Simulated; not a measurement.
A N vacancy in β-Si3N4, 41 atoms, charge +1 (first site at 0.333, 0.667, 0.417 in fractions of the cell)

All numbers come from an electronic-structure code (PAW, plane waves, no spin–orbit coupling) at the single k point (¼, ¼, ¼) without its symmetry partners. The atoms were relaxed with PBEsol in a fixed cell; other functionals are single points on those atoms unless said otherwise. The valence top and gap of the host come from its small cell on a dense mesh, with the band extrema sought between the mesh points, lined up by the mean potential, PBEsol gap 4.19 eV, HSE06 gap 5.76 eV. The charge correction uses an assumed dielectric constant of 8.

Relaxed structure:

```cif
data_structure
_symmetry_space_group_name_H-M 'P 1'
_symmetry_Int_Tables_number 1
_cell_length_a 7.6247
_cell_length_b 7.6247
_cell_length_c 8.7313
_cell_angle_alpha 90.000
_cell_angle_beta 90.000
_cell_angle_gamma 120.000
_cell_volume 439.60
loop_
_atom_site_label
_atom_site_type_symbol
_atom_site_fract_x
_atom_site_fract_y
_atom_site_fract_z
_atom_site_occupancy
Si1 Si 0.17395 0.76768 0.08336 1
Si2 Si 0.17452 0.76396 0.41656 1
Si3 Si 0.17395 0.76754 0.74991 1
Si4 Si 0.23072 0.40472 0.08318 1
Si5 Si 0.23141 0.40352 0.41669 1
Si6 Si 0.23065 0.40456 0.75008 1
Si7 Si 0.59379 0.82460 0.08290 1
Si8 Si 0.59533 0.82868 0.41659 1
Si9 Si 0.59353 0.82442 0.75037 1
Si10 Si 0.82542 0.23307 0.24916 1
Si11 Si 0.82537 0.23290 0.58403 1
Si12 Si 0.82482 0.23068 0.91659 1
Si13 Si 0.76707 0.59277 0.24958 1
Si14 Si 0.76712 0.59274 0.58366 1
Si15 Si 0.76914 0.59324 0.91662 1
Si16 Si 0.40771 0.17338 0.24966 1
Si17 Si 0.40781 0.17334 0.58356 1
Si18 Si 0.40675 0.17480 0.91664 1
N1 N 0.33281 0.66552 0.09079 1
N2 N 0.33263 0.66522 0.74201 1
N3 N 0.66671 0.33376 0.25075 1
N4 N 0.66679 0.33376 0.58233 1
N5 N 0.66708 0.33317 0.91661 1
N6 N 0.32879 0.03040 0.08355 1
N7 N 0.33295 0.02605 0.41656 1
N8 N 0.32922 0.03032 0.74972 1
N9 N 0.96963 0.29724 0.08350 1
N10 N 0.97130 0.30308 0.41665 1
N11 N 0.96954 0.29682 0.74979 1
N12 N 0.70280 0.67175 0.08345 1
N13 N 0.69555 0.66938 0.41663 1
N14 N 0.70246 0.67143 0.74982 1
N15 N 0.66671 0.96952 0.24879 1
N16 N 0.66644 0.96944 0.58445 1
N17 N 0.66537 0.96782 0.91663 1
N18 N 0.03036 0.69612 0.25137 1
N19 N 0.03051 0.69630 0.58189 1
N20 N 0.03085 0.69781 0.91658 1
N21 N 0.30230 0.33235 0.25118 1
N22 N 0.30223 0.33216 0.58215 1
N23 N 0.30239 0.33263 0.91663 1
```

Chemical potentials μ are those of reference phases of the elements at zero temperature by the same functional (the usual solids, diamond for C, grey Sn, and the molecules H2, N2, O2, F2, Cl2, Br2 and S8).

```
functional  E(defect) − E(host) − Σ nμ + q·E_VBM (eV)  monopole (eV)  alignment (eV)  formation energy at E_F = VBM (eV)  moment (μB)              wall time, shared host
    PBEsol                                       3.50           0.33           -0.14                                3.69  0 (no spin)  4.1 s on NVIDIA GB300 (relaxation)
```

Problem. Estimate the formation energy and moment that HSE06 gives on these atoms.

Solution. 3.12 eV at E_F = VBM (2.91 eV before the monopole term 0.33 eV and the alignment -0.12 eV), moment 0 (no spin).

HSE06 one-electron levels near the gap (the ten most localised at most), from the host's valence top, not corrected for the charge's images:

```csv
level (eV),spin,filling,atoms sharing it,element of the atom with most weight
3.92,both,0.00,7.2,Si
4.06,both,0.00,7.5,Si
5.89,both,0.00,16.1,spread
```

All elements are taken at their own reference at once; growth conditions shift these energies, within the limits that competing phases set.

One k point and a cell of this size can leave errors of several tenths of an eV in such numbers.
